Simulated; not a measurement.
## Te3F: from a trial structure to a relaxed crystal

All numbers below come from DFT PBE, scalar-relativistic, plane waves, PAW. Cutoff 420 eV, Γ-centred k mesh, Gaussian smearing, no spin polarisation in the final step.

The start puts Te3F on the Cu3Au (L1_2) structure type (Pm-3m, No. 221), with F in place of Au, Te in place of Cu, at a guessed volume.

```yaml
crystal:
  lattice:
    - [4.74480, 0.00000, 0.00000]
    - [0.00000, 4.74480, 0.00000]
    - [0.00000, 0.00000, 4.74480]
  atoms:
    - { symbol: Te, position: [0.00000, 0.50000, 0.50000] }
    - { symbol: Te, position: [0.50000, 0.00000, 0.50000] }
    - { symbol: Te, position: [0.50000, 0.50000, 0.00000] }
    - { symbol: F, position: [0.00000, 0.00000, 0.00000] }
```

Cell and atoms relax at zero pressure; the relaxation can't lower the symmetry of the start. After a coarse first stage the cell is made exact in the group found at 0.06 Å.

Formation energies are uncorrected and refer to the elements' standard structures at the same level (F₂ as a molecule).

(1) Which crystal results?

(2) What are its volume, energy, density and gap?

Results:

(1) It keeps Pm-3m (No. 221). The result has the Cu3Au (L1_2) structure. Conventional cell: a = 4.539 Å. Around Te lie 4 F at 3.21 Å and 8 Te at 3.21 Å; F has 12 Te at 3.21 Å.

```cif
data_structure
_symmetry_space_group_name_H-M 'Pm-3m'
_symmetry_Int_Tables_number 221
_cell_length_a 4.5388
_cell_length_b 4.5388
_cell_length_c 4.5388
_cell_angle_alpha 90.000
_cell_angle_beta 90.000
_cell_angle_gamma 90.000
_cell_volume 93.50
loop_
_atom_site_label
_atom_site_type_symbol
_atom_site_symmetry_multiplicity
_atom_site_Wyckoff_symbol
_atom_site_fract_x
_atom_site_fract_y
_atom_site_fract_z
_atom_site_occupancy
Te1 Te 3 c 0.00000 0.50000 0.50000 1
F1 F 1 a 0.00000 0.00000 0.00000 1
```

(2) The volume per atom is 23.38 Å³, the density is 7.14 g/cm³ and the energy over the elements is -0.23 eV/atom. The gap on the 10×10×10 mesh is 0 eV (a metal).

The final run used a 10×10×10 mesh on its 4-atom cell and 0.10 eV smearing. The k mesh leaves about 4 meV/atom of noise in metals. Spin–orbit coupling is left out. Symmetry constrained the relaxation, so the result can be a saddle point.

Cost: 3 runs of about 0.79 core-minutes in all, on Arm Neoverse V2 (shared hosts).